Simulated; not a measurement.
**Two states of MnSb**

```
Mn Sb
1.0
     5.69908    2.84954    2.84954
     2.84954    5.69908    2.84954
     2.84954    2.84954    5.69908
Mn Sb
2 2
Direct
  0.00000 0.00000 0.00000
  0.50000 0.50000 0.50000
  0.25000 0.25000 0.25000
  0.75000 0.75000 0.75000
```

Level: PBE; 420 eV; 6×6×6 Γ-centred mesh; fermi-dirac occupations (width 0.0219 eV); the program, fixed geometry.

State A: Mn1 up, Mn2 down (collinear spin). State B: Mn1 up, Mn2 up (collinear spin).

**Question.** Compare the two self-consistent states.

**Answer.** State B is lower by 139.0 meV an atom at zero smearing; in free energy at this smearing B lies -138.5 meV an atom from A.

```json
{"state": "A", "free energy (meV/atom)": "138.5", "largest moment in a small sphere (μB)": "3.72", "net moment (μB/cell)": "0.00", "gap on mesh (eV)": "metal", "pressure (GPa)": "-3.6", "largest force (eV/Å)": "0.00"}
{"state": "B", "free energy (meV/atom)": "0.0", "largest moment in a small sphere (μB)": "3.91", "net moment (μB/cell)": "7.80", "gap on mesh (eV)": "metal", "pressure (GPa)": "-3.6", "largest force (eV/Å)": "0.00"}
```

Origin: a known structure type with other elements, at an estimated volume, so it need not be a known compound. Caveats: the k mesh is coarse if the cell is a metal.

Run times: of two timed runs behind this (inputs of 4 atoms), the shorter needed 50 s of wall time and the longer 58 s, on one thread (processor not recorded). The program was a development build.
